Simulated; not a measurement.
# H-CC-Cl chair bilayer (AA) in a perpendicular field, part 2 of 4

What dipole does a perpendicular field induce in the H-CC-Cl chair bilayer (AA)? A positive field points along +c.

Plane-wave DFT, PBEsol-D3(BJ), built-in PAW (the session's first sound run).

So far. Step 2 (Relaxation): The lattice constant a goes from 2.508 to 2.717 Å.

In doubt: Bader basins on short bonds can need a finer grid (steps 3, 8), which would bear on Bader charges.

## 3. Single point, field 0, start network

A sawtooth potential applies the field, turning back in the middle of the vacuum. With the dipole correction the typed value is the field outside the slab. The induced dipole is small, so the SCF threshold is tight.

The cell differs from the one that the last finished run ended in (c 49.813 → 26.778 Å).

File input.yaml:

```yaml
crystal:
  lattice:
    - [2.7165330152, 0.0, 0.0]
    - [-1.3582665076, 2.3525866014, 0.0]
    - [0.0, 0.0, 26.7777622467]
  atoms:
    - { symbol: Cl, position: [0.6666666667, 0.3333333333, 0.33609978] }
    - { symbol: C, position: [0.6666666667, 0.3333333333, 0.4019497455] }
    - { symbol: C, position: [0.3333333333, 0.6666666667, 0.4191311206] }
    - { symbol: H, position: [0.3333333333, 0.6666666667, 0.4605863495] }
    - { symbol: Cl, position: [0.6666666667, 0.3333333333, 0.5393115851] }
    - { symbol: C, position: [0.6666666667, 0.3333333333, 0.6052427696] }
    - { symbol: C, position: [0.3333333333, 0.6666666667, 0.6223900171] }
    - { symbol: H, position: [0.3333333333, 0.6666666667, 0.66390022] }
kpoints:
  mp_grid: { grid: [24, 24, 1] }
  band_path:
    path: [[0, 0, 0], [0.5, 0, 0], [0.33333333, 0.33333333, 0], [0, 0, 0]]
    npoints: 16
hamiltonian:
  xc: pbesol
  dispersion: d3bj
scf:
  occupations: { method: fermi_dirac, width: 0.02585 }
  convergence: { dr2_threshold: 1.0e-10 }
efield:
  axis: 3
  dipole_correction: true
  ramp_position: 0.97
  ramp_width: 0.06
  amplitude: 0
output:
  dos: { projected: true, e_range: [-6, 5] }
  bader: true
  write_potential: true
  write_density: true
  volumetric_format: npy
  elf: true
```

Launch:

```bash
$ dft run input.yaml --threads 4 --pin off --max-ram 6144MiB --backend cpu --events-out ev --progress --plain --runs-dir out
```

Numbers of over 12 decimals in the logs are rounded to 6 here.

What it wrote:

```text
[...]
Crystal: 8 atoms, lattice volume = 171.133 Å³
Basis set: ecut = 420 eV, 3383 PW (Γ)
Bands: 24, of which v1, the nominal top of the filled ones, is band 16 counted from 1 (15 counted from 0)
Symmetry: 6 space group operations
[...]
k-points: 61 of 576 (time reversal used)
[...]
SCF iter   1: F=—  HF=-3137.753573 eV  |F-HF|=—  |Δ(HF+E_count)|=         —  Δρ=1.16e-2  dr2=5.67e0  ethr=1.77e-3  p=0.164 e·Å  D=1.73e-1 V/Å  ΔV_dip=-4.63 eV  dr2_dipole=4.18e0  V_vac-E_F(+/−)=0.31/4.94 eV  ⟨swp⟩=8.5  Hψ=9027  notcnv=0  defer=7
efield: sawtooth ramp at fractional position 0.9700 (set: `efield.ramp_position`, or a place that a band, a saddle search or an elastic batch's reference lends), width 0.0600; the density the first Hamiltonian is built on has a dipole p = 0.164 e·Å; the dipole correction subtracts the counter field D = 1.73e-1 V/Å, which shifts the + side's vacuum level by -4.63 eV against the − side's; the planar-averaged density in the ramp window peaks in size at 2.6e-5 e/Å³
[...]
SCF iter   2: F=—  HF=-3137.646965 eV  |F-HF|=—  |Δ(HF+E_count)|=   1.07e-1  Δρ=1.07e-2  dr2=6.52e-1  ethr=1.77e-3  p=0.058 e·Å  D=6.18e-2 V/Å  ΔV_dip=-1.66 eV  dr2_dipole=3.67e-2  V_vac-E_F(+/−)=1.15/2.80 eV  ⟨swp⟩=3.3  Hψ=3166  notcnv=0  defer=154
[...]
SCF iter  17: F=-3137.507317 eV  HF=-3137.507317 eV  |F-HF|=6.68e-11  |Δ(HF+E_count)|=  2.05e-10  Δρ=1.01e-7  dr2=2.11e-11  ethr=1.00e-12  p=0.055 e·Å  D=5.81e-2 V/Å  ΔV_dip=-1.56 eV  dr2_dipole=7.07e-13  V_vac-E_F(+/−)=1.79/3.35 eV  ⟨swp⟩=11.9  Hψ=6467  notcnv=0
SCF 1 converged in 17 iterations: F = -3137.507317 eV  dr2 = 2.11e-11
[...]
NSCF: frozen V_eff on 49 k-points
efield: sawtooth ramp at fractional position 0.9700 (kept from the solve that this one continues, or follows in the run), width 0.0600; the density the first Hamiltonian is built on has a dipole p = 0.055 e·Å; the dipole correction subtracts the counter field D = 5.81e-2 V/Å, which shifts the + side's vacuum level by -1.56 eV against the − side's; the planar-averaged density in the ramp window peaks in size at 9.8e-6 e/Å³
[...]
SCF converged after 17 iterations
Free energy (F): -3137.507317 eV
[...]
Internal energy: -3137.505691 eV  (E = F + TS)
E sigma→0 (E₀):  -3137.506504 eV
Entropy (-TS):   -0.001627 eV (-0.203 meV/atom)
Fermi energy:    2.519199 eV
Dipole field:    D = 0.058120 V/Å  (p = 0.054967 e·Å, saw-weighted, corrected)
Work function:   Φ+ = 1.7893 eV   Φ− = 3.3457 eV
Levels:          The Fermi level and band energies are counted from a zero that moves with the ramp; work functions are not
[...]
--- Band table (eV; the first three rows and the last of 61) ---
  k-point 0: bands = [... 12 lower, 1.6949, 1.6949, 2.3891, 2.6090, 2.6090, 3.5799, 4.2275, 4.6915, ... 4 higher]
  k-point 1: bands = [... 12 lower, 1.5115, 1.6628, 2.4174, 2.4407, 2.5773, 3.6232, 4.2719, 4.7354, ... 4 higher]
  k-point 2: bands = [... 12 lower, 1.0178, 1.5671, 1.9366, 2.4827, 2.5588, 3.7317, 4.3886, 4.8191, ... 4 higher]
  k-point 60: bands = [... 12 lower, -4.1765, -3.5016, -3.2179, -2.4778, 4.8485, 5.9599, 6.2597, 7.2815, ... 4 higher]
--- Bader charges: 8 sites ---
  site symbol  charge [e]  shift [e]
     0     Cl     -0.1521     0.0003
     1      C      0.1430     0.0008
     2      C     -0.0287     0.0080
     3      H      0.0804     0.0085
     4     Cl     -0.1927     0.0004
     5      C      0.1423     0.0009
     6      C     -0.0227     0.0081
     7      H      0.0305     0.0085
  estimated error of the sums over rays = 4.9e-4 e
```

Elapsed: 16 s, on 4 threads of AMD EPYC 9R45 (Zen 5), shared host; peak memory 0.67 GiB.

In the SCF lines HF is the Harris–Foulkes energy and dr2 the Hartree energy of the density residual, in eV; the loop may stop once dr2 is under the threshold and the program's other checks hold. Hψ counts applications of the Hamiltonian.

Numbers from this step:

```
energy at zero smearing        : -3137.5065 eV
work function, upper face      : 1.789 eV
work function, lower face      : 3.346 eV
dipole along the normal        : 0.05497 e·Å
step between the vacuum levels : -1.556 eV
```

Running mean over a fixed 2.5 Å (it still follows the layers) of the planar mean; the ramp of the sawtooth is left out. Table of electron's electrostatic potential energy less the Fermi level by z:

```csv
z (Å),electron's electrostatic potential energy less the Fermi level (eV)
3.5,3.35
4.0,3.35
4.5,3.35
5.0,3.35
5.5,3.34
6.0,3.33
6.5,3.27
7.0,2.84
7.5,0.764
8.0,-2.47
8.5,-4.64
9.0,-5.78
9.5,-8.42
10.0,-11.0
10.5,-10.5
11.0,-9.38
11.5,-9.16
12.0,-6.75
12.5,-2.98
13.0,-2.58
13.5,-4.83
14.0,-5.99
14.5,-6.96
15.0,-9.72
15.5,-12.0
16.0,-11.3
16.5,-10.3
17.0,-9.96
17.5,-7.18
18.0,-2.92
18.5,-0.534
19.0,0.412
19.5,1.18
20.0,1.45
20.5,1.58
21.0,1.67
21.5,1.72
22.0,1.75
22.5,1.77
23.0,1.78
23.5,1.78
```

The density of states has structure finer than the step of the table below, so its rows give means over 0.2 eV, whole bins alone (the curve runs from -6 to 1.99 eV). Peaks (eV: height): -5.86: 5.70, -2.55: 1.78, -0.05: 1.06, 0.04: 1.20, 1.47: 4.11.

Density of states against energy, zero at the Fermi level; means over each step:

```csv
energy (eV),density of states (states/eV a cell)
-5.8,4.56
-5.6,2.84
-5.4,2.19
-5.2,1.69
-5.0,1.47
-4.8,1.46
-4.6,1.38
-4.4,1.31
-4.2,1.05
-4.0,1.04
-3.8,1.03
-3.6,1.05
-3.4,1.07
-3.2,1.11
-3.0,1.20
-2.8,1.28
-2.6,1.64
-2.4,1.38
-2.2,1.28
-2.0,1.29
-1.8,1.38
-1.6,1.54
-1.4,1.21
-1.2,1.05
-1.0,1.00
-0.8,0.656
-0.6,0.487
-0.4,0.459
-0.2,0.456
0.0,0.697
0.2,0.309
0.4,0.312
0.6,0.318
0.8,0.319
1.0,0.376
1.2,1.56
1.4,2.85
1.6,3.12
1.8,2.55
```

Projected DOS per atom over height of the atomic layer and energy from the Fermi level. Layers: Cl C C H Cl C C H from below.

Ten even steps from '_' (0.00 states/eV) to '@' (1.20 states/eV), each cell a mean:
```
________==**..__
________==%%::__
________....____
________________
________________
::______________
--______________
--______________
==______--______
**______--______
**______==______
==______++______
==______##______
--______++______
--______==______
--______==______
--______--______
--__..__--______
==....__--______
--..::__--______
++::--__--....__
@@==**::++..::__
```
Columns: height of the atomic layer (Å) from 9 to 17.8 (not evenly spaced); rows upwards: energy from the Fermi level (eV) from -5.96 to 1.96.

Electronic bands along the path, in eV, zero at the Fermi level:

```
  point  band 13  band 14  band 15  band 16  band 17  band 18  band 19  band 20
      Γ    -0.82    -0.82    -0.13     0.09     0.09     1.06     1.71     2.17
halfway    -4.62    -3.65    -1.76    -0.84     1.27     1.37     2.24     2.56
      M    -6.86    -5.86    -2.55    -1.63     1.57     1.73     2.51     2.98
halfway    -6.86    -5.90    -4.27    -3.34     1.97     3.21     3.97     4.12
      K    -6.70    -6.02    -5.74    -5.00     2.33     3.44     3.74     4.76
halfway    -4.91    -3.94    -2.80    -1.87     1.60     1.86     2.58     3.68
      Γ    -0.82    -0.82    -0.13     0.09     0.09     1.06     1.71     2.17
```

Valence density in the ca plane at fractional y = 0.333, with atoms of Cl and C within 0.2 Å of it. It is the smooth field of the valence electrons, not physical close to the nuclei.

Values in e/Å³, 5 rows by 16 columns, each cell a mean:
```
0.0 0.0 0.0 0.0 0.4 1.5 0.8 1.1 0.2 0.1 1.2 1.1 1.0 0.5 0.0 0.0
0.0 0.0 0.0 0.0 0.6 1.0 1.4 1.4 0.2 0.1 1.0 1.3 1.5 0.6 0.0 0.0
0.0 0.0 0.0 0.0 0.4 1.5 0.8 1.1 0.2 0.1 1.1 1.1 1.0 0.5 0.1 0.0
0.0 0.0 0.0 0.0 0.1 0.4 0.2 0.6 0.2 0.1 0.3 0.3 0.4 0.4 0.1 0.0
0.0 0.0 0.0 0.0 0.1 0.4 0.2 0.6 0.2 0.1 0.3 0.3 0.4 0.4 0.1 0.0
```
Columns run along c (16.0 Å, from fractional 0.14 to 0.74 of the cell), rows up along a (2.7 Å). Atoms in or near the plane, at fractional coordinates: Cl at (0.34, 0.67), C at (0.40, 0.67), Cl at (0.54, 0.67), C at (0.61, 0.67).

Electrostatic potential energy in the ca plane at fractional y = 0.333, with atoms of Cl and C within 0.2 Å of it. With pseudopotentials it is smooth inside the atoms' cores, unlike the true potential.

Ten even steps from '0' (-54 eV) to '9' (5 eV), each cell a mean:
```
99999999999997446886689999997446875679999999
99999999999984102650058999984102640058999999
99999999999983001630038999982001630048999999
99999999999984113751168999984113751168999999
99999999999998657887789999998557887789999999
99999999999999999998888999999989998888999999
99999999999999999999888999999999998888999999
99999999999999889998889999999889998888999999
```
Columns run along c (16.0 Å, from fractional 0.14 to 0.74 of the cell; values clipped at the 3rd and 97th percentile), rows up along a (2.7 Å). Atoms in or near the plane, at fractional coordinates: Cl at (0.34, 0.67), C at (0.40, 0.67), Cl at (0.54, 0.67), C at (0.61, 0.67).

ELF in the ca plane at fractional y = 0.333, with atoms of Cl and C within 0.2 Å of it. It is the smooth field of the valence electrons, not physical close to the nuclei.

Values, 5 rows by 16 columns, each cell a mean:
```
0.00 0.00 0.00 0.00 0.00 0.12 0.74 0.78 0.58 0.65 0.11 0.32 0.83 0.66 0.64 0.35
0.00 0.00 0.00 0.00 0.00 0.15 0.73 0.51 0.60 0.38 0.08 0.39 0.58 0.71 0.31 0.30
0.00 0.00 0.00 0.00 0.00 0.11 0.73 0.78 0.57 0.66 0.13 0.32 0.83 0.65 0.65 0.37
0.00 0.00 0.00 0.00 0.00 0.02 0.31 0.46 0.25 0.58 0.44 0.12 0.48 0.25 0.53 0.47
0.00 0.00 0.00 0.00 0.00 0.02 0.31 0.47 0.25 0.58 0.43 0.11 0.49 0.25 0.53 0.47
```
Columns run along c (16.0 Å, from fractional 0.07 to 0.67 of the cell), rows up along a (2.7 Å). Atoms in or near the plane, at fractional coordinates: Cl at (0.34, 0.67), C at (0.40, 0.67), Cl at (0.54, 0.67), C at (0.61, 0.67).

The work function of the upper face is 1.79 eV.

## 4. Single point, field 0.03 V/Å

input.yaml, as its differences from that of step 3:

```diff
@@ -30,6 +30,4 @@
   ramp_width: 0.06
-  amplitude: 0
+  amplitude: 0.03
 output:
-  dos: { projected: true, e_range: [-6, 5] }
-  bader: true
   write_potential: true
@@ -37,2 +35 @@
   volumetric_format: npy
-  elf: true
```

What it wrote:

```text
[...]
Crystal: 8 atoms, lattice volume = 171.133 Å³
Basis set: ecut = 420 eV, 3383 PW (Γ)
Bands: 24, of which v1, the nominal top of the filled ones, is band 16 counted from 1 (15 counted from 0)
Symmetry: 6 space group operations
[...]
k-points: 61 of 576 (time reversal used)
[...]
k-point 0: bands = [... 12 lower, 1.7091, 1.7091, 2.4196, 2.6325, 2.6325, 3.6228, 4.2807, 4.7377, ... 4 higher]
  k-point 1: bands = [... 12 lower, 1.5258, 1.6770, 2.4430, 2.4690, 2.6008, 3.6656, 4.3265, 4.7798, ... 4 higher]
  k-point 2: bands = [... 12 lower, 1.0321, 1.5814, 1.9598, 2.5062, 2.5890, 3.7714, 4.4453, 4.8599, ... 4 higher]
  k-point 60: bands = [... 12 lower, -4.1621, -3.4868, -3.1952, -2.4561, 4.8633, 5.9743, 6.2791, 7.2999, ... 4 higher]
[key lines of the parts left out:]
SCF converged after 18 iterations
Free energy (F): -3137.509178 eV
Fermi energy:    2.545772 eV
Dipole field:    D = 0.073000 V/Å  (p = 0.069039 e·Å, saw-weighted, corrected)
```

Wall time 4.3 s (4 threads); peak memory 0.64 GiB.

The dipole is 0.0690 e·Å, 0.0141 e·Å from its value without field.

## 5. Atoms held, field -0.03 V/Å

input.yaml, as its differences from that of step 4:

```diff
@@ -30,3 +30,3 @@
   ramp_width: 0.06
-  amplitude: 0.03
+  amplitude: -0.03
 output:
```

What it wrote:

```text
[...]
Crystal: 8 atoms, lattice volume = 171.133 Å³
Basis set: ecut = 420 eV, 3383 PW (Γ)
Bands: 24, of which v1, the nominal top of the filled ones, is band 16 counted from 1 (15 counted from 0)
Symmetry: 6 space group operations
[...]
k-points: 61 of 576 (time reversal used)
[...]
k-point 0: bands = [... 12 lower, 1.6795, 1.6795, 2.3580, 2.5847, 2.5847, 3.5338, 4.1698, 4.6494, ... 4 higher]
  k-point 1: bands = [... 12 lower, 1.4961, 1.6474, 2.3901, 2.4127, 2.5530, 3.5776, 4.2131, 4.6950, ... 4 higher]
  k-point 2: bands = [... 12 lower, 1.0024, 1.5517, 1.9125, 2.4584, 2.5279, 3.6890, 4.3272, 4.7825, ... 4 higher]
  k-point 60: bands = [... 12 lower, -4.1920, -3.5174, -3.2415, -2.5004, 4.8326, 5.9445, 6.2394, 7.2622, ... 4 higher]
[key lines of the parts left out:]
SCF converged after 18 iterations
Free energy (F): -3137.505881 eV
Fermi energy:    2.491886 eV
Dipole field:    D = 0.043087 V/Å  (p = 0.040750 e·Å, saw-weighted, corrected)
```

Run time: 4.2 s. Hardware: 4 threads; peak memory 0.64 GiB.

The dipole is 0.0407 e·Å, -0.0142 e·Å from its value without field.

## 6. Atoms held, field 0.15 V/Å

input.yaml, as its differences from that of step 5:

```diff
@@ -28,5 +28,5 @@
   dipole_correction: true
-  ramp_position: 0.97
-  ramp_width: 0.06
-  amplitude: -0.03
+  ramp_position: 0.9257
+  ramp_width: 0.1221
+  amplitude: 0.15
 output:
```

What it wrote:

```text
[...]
Crystal: 8 atoms, lattice volume = 171.133 Å³
Basis set: ecut = 420 eV, 3383 PW (Γ)
Bands: 24, of which v1, the nominal top of the filled ones, is band 16 counted from 1 (15 counted from 0)
Symmetry: 6 space group operations
[...]
k-points: 61 of 576 (time reversal used)
[...]
k-point 0: bands = [... 12 lower, 1.7621, 1.7621, 2.5402, 2.7231, 2.7231, 3.7712, 4.4363, 4.9508, ... 4 higher]
  k-point 1: bands = [... 12 lower, 1.5788, 1.7301, 2.5370, 2.5856, 2.6914, 3.8118, 4.4856, 4.9889, ... 4 higher]
  k-point 2: bands = [... 12 lower, 1.0853, 1.6345, 2.0495, 2.5968, 2.7089, 3.9090, 4.6044, 5.0651, ... 4 higher]
  k-point 60: bands = [... 12 lower, -4.1086, -3.4318, -3.1074, -2.3726, 4.9186, 6.0285, 6.3533, 7.3704, ... 4 higher]
[key lines of the parts left out:]
SCF converged after 18 iterations
Free energy (F): -3137.520774 eV
Fermi energy:    2.649808 eV
Dipole field:    D = 0.130949 V/Å  (p = 0.123844 e·Å, saw-weighted, corrected)
```

The job ended after 4.3 s (4 threads; peak memory 0.64 GiB).

The dipole is 0.124 e·Å, 0.0689 e·Å from its value without field.

## 7. Atoms held, field 0.25 V/Å

input.yaml, as its differences from that of step 6:

```diff
@@ -30,3 +30,3 @@
   ramp_width: 0.1221
-  amplitude: 0.15
+  amplitude: 0.25
 output:
```

What it wrote:

```text
[...]
Crystal: 8 atoms, lattice volume = 171.133 Å³
Basis set: ecut = 420 eV, 3383 PW (Γ)
Bands: 24, of which v1, the nominal top of the filled ones, is band 16 counted from 1 (15 counted from 0)
Symmetry: 6 space group operations
[...]
k-points: 61 of 576 (time reversal used)
[...]
k-point 0: bands = [... 12 lower, 1.8075, 1.8075, 2.6423, 2.7977, 2.7977, 3.8718, 4.4917, 4.9625, ... 4 higher]
  k-point 1: bands = [... 12 lower, 1.6243, 1.7755, 2.6125, 2.6867, 2.7661, 3.9114, 4.5399, 5.0113, ... 4 higher]
  k-point 2: bands = [... 12 lower, 1.1309, 1.6800, 2.1234, 2.6715, 2.8106, 4.0043, 4.6540, 5.1296, ... 4 higher]
  k-point 60: bands = [... 12 lower, -4.0617, -3.3846, -3.0350, -2.3035, 4.9662, 6.0760, 6.4146, 7.4299, ... 4 higher]
[key lines of the parts left out:]
SCF converged after 17 iterations
Free energy (F): -3137.535361 eV
Fermi energy:    2.736650 eV
Dipole field:    D = 0.177243 V/Å  (p = 0.167627 e·Å, saw-weighted, corrected)
```

Wall time 4.1 s (4 threads); peak memory 0.64 GiB.

The dipole is 0.168 e·Å, 0.113 e·Å from its value without field.

## 8. Single point, field -0.25 V/Å

input.yaml, as its differences from that of step 7:

```diff
@@ -30,4 +30,6 @@
   ramp_width: 0.1221
-  amplitude: 0.25
+  amplitude: -0.25
 output:
+  dos: { projected: true, e_range: [-6, 5] }
+  bader: true
   write_potential: true
@@ -35 +37,2 @@
   volumetric_format: npy
+  elf: true
```

What it wrote:

```text
[...]
Crystal: 8 atoms, lattice volume = 171.133 Å³
Basis set: ecut = 420 eV, 3383 PW (Γ)
Bands: 24, of which v1, the nominal top of the filled ones, is band 16 counted from 1 (15 counted from 0)
Symmetry: 6 space group operations
[...]
k-points: 61 of 576 (time reversal used)
[...]
--- Bader charges: 8 sites ---
  site symbol  charge [e]  shift [e]
     0     Cl     -0.1425     0.0003
     1      C      0.1420     0.0009
     2      C     -0.0287     0.0080
     3      H      0.0817     0.0085
     4     Cl     -0.1940     0.0004
     5      C      0.1424     0.0009
     6      C     -0.0232     0.0081
     7      H      0.0222     0.0085
  estimated error of the sums over rays = 4.8e-4 e
[key lines of the parts left out:]
SCF converged after 21 iterations
Free energy (F): -3137.508587 eV
Fermi energy:    2.211698 eV
Dipole field:    D = -0.070657 V/Å  (p = -0.066823 e·Å, saw-weighted, corrected)
```

Wall time 16 s (4 threads); peak memory 0.65 GiB.

The dipole is -0.0668 e·Å, -0.122 e·Å from its value without field.

[end of part 2 of 4]

[Logs are printed without paths, hosts, clocks, repeated set-up lines and the standing remarks that a program may print on its own settings, such as how far it seeks lower states.]

[Hosts, paths, dates, database ids (printed as entryN), source tags and the programs' standing remarks are cut or masked in the printed files.]

[Maps of the electrostatic potential energy from the program leave out the sawtooth potential of an applied field or a dipole correction, so their vacuum need not be flat; planar profiles and work functions include it.]
